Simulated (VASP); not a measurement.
# MgS: on-the-fly training of a machine-learned force field

MgS, P6_3mc (no. 186), 24 atoms in the cell. PBE, machine-learned force field (on-the-fly training); PAW potentials S, Mg (PBE set).

Atoms in the training cell: 24; Temperature the field is meant for (K): 780; Ensemble of the training: NVT, Langevin, temperature ramp.

## Input

INCAR:
```
PREC = Normal
ENCUT = 340
EDIFF = 1E-6
ISMEAR = 0
SIGMA = 0.05
ALGO = Normal
LREAL = Auto
LASPH = T
NELM = 80
NELMIN = 4
LWAVE = F
LCHARG = F
GGA = PE
KPAR = 4
NCORE = 2
IBRION = 0
NSW = 3000
POTIM = 2
TEBEG = 390
TEEND = 1010
ISYM = 0
MDALGO = 3
LANGEVIN_GAMMA = 10 10
ISIF = 2
RANDOM_SEED = 618374 0 0
ML_LMLFF = T
ML_MODE = train
NWRITE = 0
ML_MCONF = 600
ML_MB = 1200
```

KPOINTS:
```
k-points
0
Gamma
  2 1 2
```

POSCAR:
```
MgS
1.0
    8.069244813600      0.000000000000      0.000000000000
   -6.051933610200     10.482256497000      0.000000000000
    0.000000000000      0.000000000000      6.432294180000
S Mg
12 12
Direct
    0.321685028132      0.103530535318      0.876927449783
    0.341336625065      0.450947127479      0.880267483787
    0.325855009270      0.773285727702      0.886228399319
    0.846659979528      0.112672428222      0.867739744609
    0.833076850163      0.453602887085      0.881136623523
    0.820094497030      0.777298704275      0.868393657710
    0.159892513069      0.219428897175      0.372590411676
    0.170510563615      0.555194454122      0.373745975555
    0.173275129068      0.893638946146      0.363918140411
    0.660547396096      0.216608465145      0.377628969910
    0.657167836227      0.555673986555      0.378890754400
    0.659905004945      0.882890601191      0.375548513706
    0.152734068846      0.214465063730      0.997851635932
    0.163441984398      0.562254281785      1.002439130624
    0.152979861610      0.890446543225      0.985478112680
    0.667099779073      0.222471969910      0.977206912988
    0.663832922209      0.554091424104      1.004728325139
    0.661050244318      0.893113410012      0.985503707260
    0.327261848485      0.106300277658      0.509268516338
    0.347997713131      0.458363580057      0.501742602063
    0.343225420573      0.782589811601      0.490096419099
    0.838609804342      0.118840680786      0.492055851595
    0.834646067005      0.444322962196      0.501437579761
    0.829965918506      0.776905664689      0.498015767382
```

Commands:
```
cat potpaw_PBE.64/S/POTCAR potpaw_PBE.64/Mg/POTCAR > POTCAR
# POSCAR: the crystal's sites, moved at random by about 0.06 A along each axis
mpirun -np 8 vasp_std > vasp.out
cp ML_ABN ../ML_AB.train
```

## Result

- MD steps with a DFT calculation: 132
- MD steps: 3000
- Force error on the training data while learning (meV/Å): 16.5
- Energy error on the training data while learning (meV/atom): 0.516
- Last threshold of the force error (eV/Å): 0.0209

Errors on the training data as learning went on:

| MD step | Energy (meV/atom) | Forces (meV/Å) | Stress (kbar) |
|---|---|---|---|
| 1 | 0.759 | 29.4 | 41.89 |
| 5 | 0.035 | 17.0 | 0.09 |
| 9 | 0.024 | 15.8 | 0.10 |
| 21 | 0.062 | 16.9 | 0.28 |
| 56 | 0.085 | 13.7 | 0.56 |
| 218 | 0.182 | 11.9 | 0.66 |
| 372 | 0.291 | 12.2 | 0.74 |
| 392 | 0.290 | 12.6 | 0.75 |
| 421 | 0.269 | 12.8 | 0.78 |
| 557 | 0.311 | 13.8 | 0.82 |
| 2160 | 0.384 | 15.0 | 0.80 |
| 2328 | 0.515 | 15.2 | 0.79 |
| 2703 | 0.493 | 15.7 | 0.79 |
| 2995 | 0.516 | 16.5 | 0.78 |

DFT calculations in each fifth of the run: 63, 3, 6, 20, 40.

ML_LOGFILE:
```
ML_LOGFILE 0.2.5

* MEMORY INFORMATION ********************

Estimated memory consumption for ML force field generation (MB):

Persistent allocations for force field  :    178.0
|
|-- CMAT for basis  :     25.9
|-- SINV for basis  :      6.5
|-- FMAT for basis  :    121.4
|-- DESC for basis  :      3.1
|-- DESC product matrix  :      3.3

Persistent allocations for ab initio data     :      1.3
|
|-- Ab initio data  :      1.3
|-- Ab initio data (new)  :      0.1

Temporary allocations for sparsification  :     62.4
|
|-- SVD matrices  :     62.3

Other temporary allocations  :     18.3
|
|-- Descriptors  :      3.5
|-- Regression  :     10.9
|-- Prediction  :      3.9

Total memory consumption  :    266.5

********************

* MACHINE LEARNING SETTINGS ********************

General settings
------------------------------------------------------------
Machine learning operation mode in strings (supertag)  :         train (I) ML_MODE
Machine learning operation mode  :             0     ML_ISTART
Machine learning force field type  :        kernel     ML_TYPE
Controls the verbosity of the output at each MD step when machine learning is used  :             1     ML_OUTPUT_MODE
[... 444 lines left out ...]

Program part                                         system clock (sec)       cpu time (sec)
---------------------------------------------------|--------------------|-------------------
Setup (file I/O, parameters,...)                   |              0.242 |              0.184
Descriptor and design matrix                       |             11.172 |              9.121
Sparsification of configurations                   |              2.812 |              2.320
Regression                                         |              4.491 |              3.609
Prediction                                         |             43.862 |             34.086
---------------------------------------------------|--------------------|-------------------
TOTAL                                              |             62.579 |             49.321

********************
```

Limits: These errors are on the data that the field was fitted to, not on fresh structures.

VASP 6.6.1 took 1035 s on 8 cores (Intel Xeon 6975P-C (Granite Rapids)), a shared host.
